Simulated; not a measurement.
A trial cell of Ga₃O₄, before relaxation:

```
Ga O
1.0
     0.00000    4.30000    4.30000
     4.30000    0.00000    4.30000
     4.30000    4.30000    0.00000
Ga O
6 8
Direct
  0.75000 0.75000 0.75000
  0.50000 0.50000 0.50000
  0.12500 0.62500 0.12500
  0.12500 0.12500 0.62500
  0.12500 0.12500 0.12500
  0.62500 0.12500 0.12500
  0.88750 0.88750 0.88750
  0.36250 0.36250 0.36250
  0.36250 0.91250 0.36250
  0.91250 0.36250 0.36250
  0.88750 0.33750 0.88750
  0.33750 0.88750 0.88750
  0.88750 0.88750 0.33750
  0.36250 0.36250 0.91250
```

Level of theory: DFT PBE, scalar-relativistic, plane waves, PAW. Cutoff 420 eV, Gaussian smearing, Γ-centred meshes. Cell and atoms relax first on a coarse mesh, the cell is then made exact in the group found at 0.06 to 0.08 Å, and last on a converged mesh; the steps can't lower the symmetry of their start. No spin polarisation.

A guess keeps its type if space group and coordination stay and the shape of the cell changes little (axis ratios within about 15 %, angles within 6°); the volume may change.

Question: Does this structure survive the relaxation?

Answer: It keeps its type. The symmetry stays Fd-3m (No. 227). The volume per atom stays near 11.4 Å³. The shortest distance stays 2.05 Å (Ga–O). Counting neighbours within 15 % of an atom's shortest distance, the start has Ga 4/6, O 4 and the end Ga 4/6, O 4.

Formation energies are uncorrected and refer to the elements' standard structures at the same level (O₂ as a molecule).

Question: At what energy does it end?

Answer: −1.58 eV/atom. It lies below the elements, which doesn't yet make it stable against other compounds or structures.

The last run used a 6×6×6 mesh for its 14-atom cell and Gaussian smearing of 0.10 eV. A later test with randomly moved atoms came back to the same energy, though modes that don't fit the test's cell weren't probed.

In counts of neighbours, a slash parts the counts of unlike sites.

Wall-clock times with 14 atoms in the input, where recorded: PBE single point (2 runs), 14 to 15 s each; PBE cell relaxation (2 runs), 4 to 27 s each. They ran on one thread of Intel Xeon 6975P-C (Granite Rapids). Launch command: `dft run input.yaml --threads 1 --pin off --max-ram 2560MiB --backend cpu --events-out ev --progress --plain --runs-dir out`. Each time covers all that its run computed. The hosts were shared with other jobs. The program was a development build.
